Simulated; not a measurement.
**Migration: Cu started in the widest void in zincblende SiGe, 65 atoms, charge +1**

All numbers below come from an electronic-structure code, DFT, PBEsol, PAW, plane waves.

Command:

```sh
dft run in.yaml --threads 8 --pin off --max-ram 118750MiB --runs-dir r --events-out ev --progress --plain --backend cuda --devices 0,
```

The input less its lattice and atoms:

```yaml
crystal:
  symmetry: { detect: false }
kpoints:
  mp_grid: { grid: [1, 1, 1], shift: [0.25, 0.25, 0.25] }
hamiltonian:
  xc: pbesol
total_charge: 1
scf:
  occupations: { method: fermi_dirac, width: 0.01 }
neb:
  images: 5
  f_tol: 0.06
  max_iterations: 90
  relax_end_points: true
```

First end, relaxed:

```xyz
65
Lattice="11.0795 0.0000 0.0000 0.0000 11.0795 0.0000 0.0000 0.0000 11.0795" Properties=species:S:1:pos:R:3 pbc="T T T"
Si   11.0794    0.0010    0.0067
Si   11.0745   11.0687    5.5368
Si    0.0085    5.5385    0.0001
Si    0.0025    5.5388    5.5516
Si    5.5442    0.0019    0.0002
Si    5.5415   11.0771    5.5517
Si    5.5442    5.5449    0.0210
Si    5.5366    5.5282    5.5416
Si    2.7704    2.7639    0.0095
Si    2.6992    2.6991    5.4748
Si    2.7323    8.3502    0.0465
Si    2.7702    8.3107    5.5421
Si    8.3434    2.7396    0.0395
Si    8.3173    2.7638    5.5422
Si    8.3203    8.3142    0.0128
Si    8.3468    8.3467    5.5116
Si    2.7646   11.0696    2.7679
Si    2.7796   11.0765    8.3149
Si    2.7794    5.5380    2.7747
Si    2.7720    5.5298    8.3087
Si    8.3133   11.0788    2.7743
Si    8.3086    0.0017    8.3164
Si    8.3085    5.5384    2.7799
Si    8.3305    5.5424    8.3177
Si   11.0736    2.7592    2.7661
Si    0.0028    2.7738    8.3159
Si    0.0010    8.3093    2.7771
Si    0.0085    8.3011    8.3161
Si    5.5418    2.7739    2.7757
Si    5.5349    2.7619    8.3057
Si    5.5439    8.3012    2.7800
Si    5.5459    8.3212    8.3219
Ge    1.3874    1.3819    1.3898
Ge    1.3683    1.3630    6.9421
Ge    1.3809    6.9173    1.4031
Ge    1.3961    6.9270    6.9257
Ge    6.9212    1.3796    1.4000
Ge    6.9345    1.3871    6.9247
Ge    6.9403    6.9340    1.3959
Ge    6.9749    6.9663    6.8986
Ge    4.1539    4.1488    1.3888
Ge    4.0835    4.0720    6.8522
Ge    4.1735    9.6996    1.3983
Ge    4.1545    9.6893    6.9268
Ge    9.7037    4.1676    1.3955
Ge    9.6979    4.1480    6.9256
Ge    9.7027    9.6988    1.3962
Ge    9.7051    9.6982    6.9453
Ge    4.1673    1.3650    4.1428
Ge    4.1532    1.3881    9.7058
Ge    4.1535    6.9272    4.1672
Ge    4.1196    6.9742    9.7532
Ge    9.6972    1.3817    4.1594
Ge    9.7042    1.3816    9.6953
Ge    9.7058    6.9182    4.1573
Ge    9.7039    6.9342    9.7122
Ge    1.3670    4.1654    4.1395
Ge    1.3956    4.1473    9.7058
Ge    1.3876    9.6913    4.1598
Ge    1.3796    9.7063    9.6941
Ge    6.9348    4.1467    4.1658
Ge    6.9675    4.1261    9.7382
Ge    6.9206    9.7047    4.1541
Ge    6.9403    9.6971    9.7120
Cu    5.4715    5.5070    8.2630
```

The last end differs by the jump below and was relaxed too.

Atom 65 (Cu) jumps. The converged band:

```csv
image,path length (Å),energy (eV),x of the mover (Å),y (Å),z (Å)
0,0.00,0.000,5.471,5.507,8.263
1,0.45,0.038,5.696,5.717,8.481
2,0.91,0.067,5.959,5.967,8.738
3,1.36,0.049,6.211,6.219,8.990
4,1.80,-0.007,6.465,6.469,9.242
5,2.25,-0.100,6.718,6.719,9.494
6,2.70,-0.167,6.949,6.948,9.725
```

Highest image (2):

```xyz
65
Lattice="11.0795 0.0000 0.0000 0.0000 11.0795 0.0000 0.0000 0.0000 11.0795" Properties=species:S:1:pos:R:3 pbc="T T T"
Si   11.0744   11.0719    0.0093
Si    0.0148    0.0107    5.5408
Si    0.0090    5.5482   11.0778
Si   11.0703    5.5280    5.5402
Si    5.5523    0.0051   11.0779
Si    5.5316   11.0664    5.5405
Si    5.5221    5.5190    0.0368
Si    5.5426    5.5379    5.5137
Si    2.7485    2.7445   11.0642
Si    2.7846    2.7815    5.5581
Si    2.7496    8.3842    0.0813
Si    2.7485    8.2870    5.5216
Si    8.3853    2.7486    0.0795
Si    8.2913    2.7445    5.5216
Si    8.3021    8.2980   11.0751
Si    8.3862    8.3834    5.5242
Si    2.7678    0.0108    2.7880
Si    2.7678   11.0661    8.3047
Si    2.7677    5.5279    2.7637
Si    2.7408    5.5381    8.3155
Si    8.3159   11.0714    2.7683
Si    8.3050    0.0050    8.3253
Si    8.3050    5.5482    2.7820
Si    8.3435    5.5182    8.2949
Si    0.0147    2.7637    2.7877
Si   11.0706    2.7627    8.3051
Si   11.0749    8.3116    2.7692
Si    0.0090    8.3006    8.3253
Si    5.5318    2.7628    2.7642
Si    5.5424    2.7365    8.3151
Si    5.5523    8.3007    2.7822
Si    5.5228    8.3391    8.2964
Ge    1.3807    1.3767    1.3925
Ge    1.3976    1.3929    6.9320
Ge    1.3845    6.9269    1.3984
Ge    1.3695    6.9187    6.9199
Ge    6.9308    1.3812    1.3977
Ge    6.9231    1.3651    6.9197
Ge    6.9262    6.9220    1.3859
Ge    6.9768    6.9690    6.8144
Ge    4.1226    4.1178    1.3774
Ge    4.1834    4.1790    6.9562
Ge    4.1916    9.7295    1.4272
Ge    4.1227    9.6790    6.8953
Ge    9.7332    4.1873    1.4266
Ge    9.6847    4.1177    6.8952
Ge    9.6883    9.6841    1.3818
Ge    9.7335    9.7293    6.9645
Ge    4.1585    1.3934    4.1708
Ge    4.1469    1.3653    9.6960
Ge    4.1470    6.9187    4.1426
Ge    4.0390    6.9713    9.7503
Ge    9.6989    1.3767    4.1538
Ge    9.7035    1.3816    9.7042
Ge    9.7039    6.9271    4.1583
Ge    9.6922    6.9219    9.6991
Ge    1.3971    4.1553    4.1698
Ge    1.3692    4.1426    9.6959
Ge    1.3808    9.6948    4.1538
Ge    1.3841    9.7014    9.7037
Ge    6.9230    4.1425    4.1421
Ge    6.9745    4.0397    9.7458
Ge    6.9306    9.7010    4.1575
Ge    6.9263    9.6885    9.6993
Cu    5.9594    5.9667    8.7379
```

Task: What are the barriers forward and back?

Result: 0.067 eV forward and 0.234 eV back, at the single k point (¼, ¼, ¼) without its symmetry partners and without charge corrections. The two differ because the ends are different sites or relaxed into different distortions; from the lower end the barrier is the larger one. The one k point singles out an axis, so the ends can be distorted along it and jumps that symmetry makes equal can differ. The highest image climbed; that it is a first-order saddle isn't proved.

Time: 44 s of wall time on one NVIDIA GB300 with 8 processor threads, on a host shared with other runs; peak host memory 2.9 GiB.
